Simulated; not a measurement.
Theory: DFT PBE, scalar-relativistic, plane waves, PAW. Cutoff 420 eV, Γ-centred meshes of about 0.25 Å⁻¹ or finer for metals and 0.3 Å⁻¹ for insulators (2π included), Gaussian smearing. No spin polarisation.

Relaxed structures of Nb₂SiO₃, with energies over the first row. Coordination counts O atoms around Nb and Si (those within 1.25 times the shortest such distance or 1.15 times the sum of covalent radii, 1.27 where that leaves under three; a plus sign parts nearer from farther groups; the shortest distance is added where it exceeds 1.18 times the sum of covalent radii; a slash parts the counts of unlike sites).

| # | form | sites | V (Å³/atom) | coordination | ΔE (meV/atom) |
| --- | --- | --- | --- | --- | --- |
| 1 | Pc | Nb 2a, 2a; Si 2a; O 2a, 2a, 2a | 12.6 | Nb 4/5, Si 1 | 0 |
| 2 | Amm2 | Nb 2b, 2a; Si 2a; O 2a, 4e | 14.2 | Nb 4/5, Si 11 from 3.0 Å | 103 |

A further structure, relaxed alike:

```
Nb Si O
1.0
    -1.39430    1.39430    8.38260
     1.39430   -1.39430    8.38260
     1.39430    1.39430   -8.38260
Nb Si O
2 1 3
Cartesian
  0.0000 0.0000 5.3261
  0.0000 0.0000 11.4391
  0.0000 0.0000 0.0000
  0.0000 0.0000 15.0776
  0.0000 0.0000 1.6876
  0.0000 0.0000 8.3826
```

Q: Place it among the others.

A: It is the highest, 175 meV/atom above row 1, with space group I4/mmm (No. 139) and 10.9 Å³/atom. Counting O atoms around Nb and Si, this cell has Nb 4, Si 2+4 and row 1 has Nb 4/5, Si 1. Nb has 4 O at 2.40 Å, 4 Nb at 2.79 Å, 4 Nb at 3.01 Å and 1 O at 3.06 Å; Si is surrounded by 2 O at 1.69 Å and 4 O at 1.97 Å; around O on a site of symmetry 4mm lie 1 Si at 1.69 Å and 4 Nb at 2.40 Å; O on a site of symmetry 4/mmm is surrounded by 4 Si at 1.97 Å, 8 O at 2.60 Å, 4 O at 2.79 Å and 2 Nb at 3.06 Å.

With atoms moved at random, row 1 came back. Row 2 and the further cell had no clear such test and can be saddle points.

Wall times, where recorded: PBE cell relaxation (3 runs, 6 to 12 atoms), 47 s to 2.6 min each on one thread; PBE phonon run, 5.8 min on 3 threads. They ran on AMD EPYC 9R45 (Zen 5). Launch command of the longest: `dft run input.yaml --threads 3 --pin off --max-ram 7680MiB --backend cpu --events-out ev --progress --plain --runs-dir out`. The times give a sense of scale, and aren't a controlled comparison. The hosts were shared, so the times are rough. The program was a development build.
